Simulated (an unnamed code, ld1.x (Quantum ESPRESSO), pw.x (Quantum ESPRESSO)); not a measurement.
## What a changed setting does to a pw.x run (diamond Al)

Potential: PAW, ld1.x (Quantum ESPRESSO) 7.5, PBEsol; core [Ne], reference 3s2 3p1; waves: 3s (bound): rcut 2.05, rcutus 2.25 bohr; 3s channel at 1.1 Ry: rcut 2.05, rcutus 2.25 bohr; 3p (bound): rcut 1.55, rcutus 2.15 bohr; 3p channel at 0.85 Ry: rcut 1.55, rcutus 2.15 bohr; 3d channel at -0.1 Ry: rcut 1.45, rcutus 1.95 bohr; local part: all-electron potential smoothed inside 1.95 bohr (lloc = -1); core correction: Bessel-smoothed model core inside 1.05 bohr; augmentation: PSQ, radius 1.45 bohr.

The reference run (k-mesh 8³, cutoffs 40/320 Ry, Fermi–Dirac 0.01 Ry, mixing_beta 0.4, conv_thr 1e-9, no spin) gives 0.06 GPa at 26.969 Å³/atom, where all-electron LAPW gives 0.01 GPa. This run, with its own iteration cap, changes nbnd to 2, a wrong or extreme entry chosen on purpose.

```
&control
  calculation='scf', prefix='x', pseudo_dir='./', outdir='./tmp', tstress=.true., disk_io='none'
/
&system
  ibrav=0, nat=2, ntyp=1, ecutwfc=40, ecutrho=320, nbnd=2,
  occupations='smearing', smearing='fd', degauss=0.01
/
&electrons
  conv_thr=1e-09, mixing_beta=0.4, electron_maxstep=70
/
ATOMIC_SPECIES
Al 1.0 Al.UPF
CELL_PARAMETERS angstrom
  0.00000000 2.99885141 2.99885141
  2.99885141 0.00000000 2.99885141
  2.99885141 2.99885141 0.00000000
ATOMIC_POSITIONS crystal
Al 0.0000 0.0000 0.0000
Al 0.2500 0.2500 0.2500
K_POINTS automatic
8 8 8 0 0 0
```

```bash
pw.x < Al.scf.in > Al.scf.out
```

Problem. How does the run end?

Solution. It stops with "setup: too few bands". There must be at least as many bands as half the electrons, and more with smearing.

```
Error in routine setup (1):
     too few bands
```

The run took about 0.1 s on one core of a shared host (Neoverse-V1, 32 threads, 247 GiB, load 27).
